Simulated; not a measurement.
The calculation used DFT PBE, scalar-relativistic, plane waves, PAW. All cells share a 420 eV cutoff and Γ-centred k meshes spaced at most about 0.3 Å⁻¹ (2π included). No spin polarisation.

Temperature and zero-point effects are left out.

Two forms of Cd₅Se₃S₂ were relaxed alike.

A.

```xyz
10
Lattice="-2.1532 2.1532 15.2012 2.1532 -2.1532 15.2012 2.1532 2.1532 -15.2012" Properties=species:S:1:pos:R:3 pbc="T T T"
Cd    0.0000    0.0000   21.2169
Cd    0.0000    0.0000    9.1856
Cd    0.0000    0.0000   27.5495
Cd    0.0000    0.0000   15.2012
Cd    0.0000    0.0000    2.8530
Se    2.1532    0.0000    7.6006
Se    0.0000    2.1532   10.7674
Se    0.0000    2.1532    4.4338
S     2.1532    0.0000   13.7769
S     2.1532    0.0000    1.4244
```

B.

```xyz
10
Lattice="2.1512 1.2420 17.5943 -2.1512 1.2420 17.5943 0.0000 -2.4840 17.5943" Properties=species:S:1:pos:R:3 pbc="T T T"
Cd    0.0000    0.0000    0.1125
Cd    0.0000    0.0000   31.6661
Cd    0.0000    0.0000   10.4409
Cd    0.0000    0.0000   42.2827
Cd    0.0000    0.0000   21.0530
Se    0.0000    0.0000   50.2125
Se    0.0000    0.0000   28.9898
Se    0.0000    0.0000   39.6006
S     0.0000    0.0000    7.8741
S     0.0000    0.0000   18.4864
```

Problem. Which arrangement of the elements on these sites is preferred, and by what margin?

Solution. A is lower, by 3 meV/atom. The two share one framework of sites and differ in which element sits where. A has Se and S ordered on zinc blende sites, space group I-4m2 (No. 119), 28.2 Å³/atom and a gap of 0.64 eV on its mesh; B has Se and S ordered on zinc blende sites, space group R3m (No. 160), 28.2 Å³/atom and a gap of 0.58 eV. Counting S or Se atoms around Cd (for each partner element, those within 1.25 times its shortest distance or 1.15 times the sum of covalent radii, where it is the nearest in units of that sum or under 1.3), A and B both have Cd 4. In A, around Cd on a site of symmetry 2mm lie 4 Se at 2.67 Å; around Se on a site of symmetry -4m2 lie 4 Cd at 2.67 Å; S is surrounded by 4 Cd at 2.58 Å; 3 more sites not described. In B, around Cd on its first site lie 3 S at 2.60 Å and 1 Se at 2.68 Å; Se on its first site has 4 Cd at 2.66–2.68 Å; around S on its first site lie 4 Cd at 2.57–2.60 Å; 7 more sites not described. Both come from invented guesses.

Kohn–Sham gaps at this level usually fall short of measured ones. Cells relaxed within their symmetry can be saddle points.
